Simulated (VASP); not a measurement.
# InP: band gap, by functional

InP, F-43m (no. 216), 2 atoms in the cell.

| Functional | Gap, path and mesh (eV) | Direct gap, path and mesh (eV) | Gap on the mesh (eV) |
|---|---|---|---|
| PBE | 0.68 | 0.68 | 0.68 |
| TB-mBJ | 1.64 | 1.64 | 1.64 |
| LMBJ | – | – | 1.61 |

Limits: row 3: the gap is that of the mesh's own k points, which can miss the band edges.

## Input of the first row

INCAR.step1:
```
SYSTEM = InP
ALGO = Normal ; EDIFF = 1E-5
ENCUT = 520 ; GGA = PE
GGA_COMPAT = .False. ; ISIF = 2
ISMEAR = 0 ; KPAR = 4
LASPH = .True. ; LCHARG = .False.
LREAL = .False. ; LSORBIT = .True.
LWAVE = .True. ; MAGMOM = 0 0 0 0 0 0
NBANDS = 30 ; NELM = 150
PREC = Accurate ; SIGMA = 0.02
```

INCAR.step2, as INCAR.step1 but for:
```
- EDIFF = 1E-5
- ISIF = 2
- LWAVE = .True.
- NELM = 150
+ EDIFF = 1E-6
+ ISIF = 0
+ ISTART = 1
+ LMIXTAU = .True.
+ LWAVE = .False.
+ NELM = 300
```

KPOINTS:
```
k-points
0
Gamma
  7 7 7
```

KPOINTS_OPT:
```
path GXWKGLUWLK,UX
10
line-mode
reciprocal
 0.0000000000  0.0000000000  0.0000000000  G
 0.5000000000  0.0000000000  0.5000000000  X

 0.5000000000  0.0000000000  0.5000000000  X
 0.5000000000  0.2500000000  0.7500000000  W

 0.5000000000  0.2500000000  0.7500000000  W
 0.3750000000  0.3750000000  0.7500000000  K

 0.3750000000  0.3750000000  0.7500000000  K
 0.0000000000  0.0000000000  0.0000000000  G

 0.0000000000  0.0000000000  0.0000000000  G
 0.5000000000  0.5000000000  0.5000000000  L

 0.5000000000  0.5000000000  0.5000000000  L
 0.6250000000  0.2500000000  0.6250000000  U

 0.6250000000  0.2500000000  0.6250000000  U
 0.5000000000  0.2500000000  0.7500000000  W

 0.5000000000  0.2500000000  0.7500000000  W
 0.5000000000  0.5000000000  0.5000000000  L

 0.5000000000  0.5000000000  0.5000000000  L
 0.3750000000  0.3750000000  0.7500000000  K

 0.6250000000  0.2500000000  0.6250000000  U
 0.5000000000  0.0000000000  0.5000000000  X
```

POSCAR:
```
InP
1.0
    0.0000000000      2.9305000000      2.9305000000
    2.9305000000      0.0000000000      2.9305000000
    2.9305000000      2.9305000000      0.0000000000
In P
1 1
Direct
    0.0000000000      0.0000000000      0.0000000000
    0.7500000000      0.7500000000      0.7500000000
```

Commands (each step's output is kept before the next begins):
```
cat potpaw_PBE.64/In_d/POTCAR potpaw_PBE.64/P/POTCAR > POTCAR
cp INCAR.step1 INCAR
mpirun -np 4 vasp_ncl > vasp.out
cp INCAR.step2 INCAR
mpirun -np 4 vasp_ncl > vasp.out
```

Changes of the last row against the first:
```
(step 2)
- GGA = PE
+ METAGGA = LMBJ
```

VASP 6.6.1 took 138 s on 4 cores (Intel Xeon 6975P-C (Granite Rapids)), a shared host.
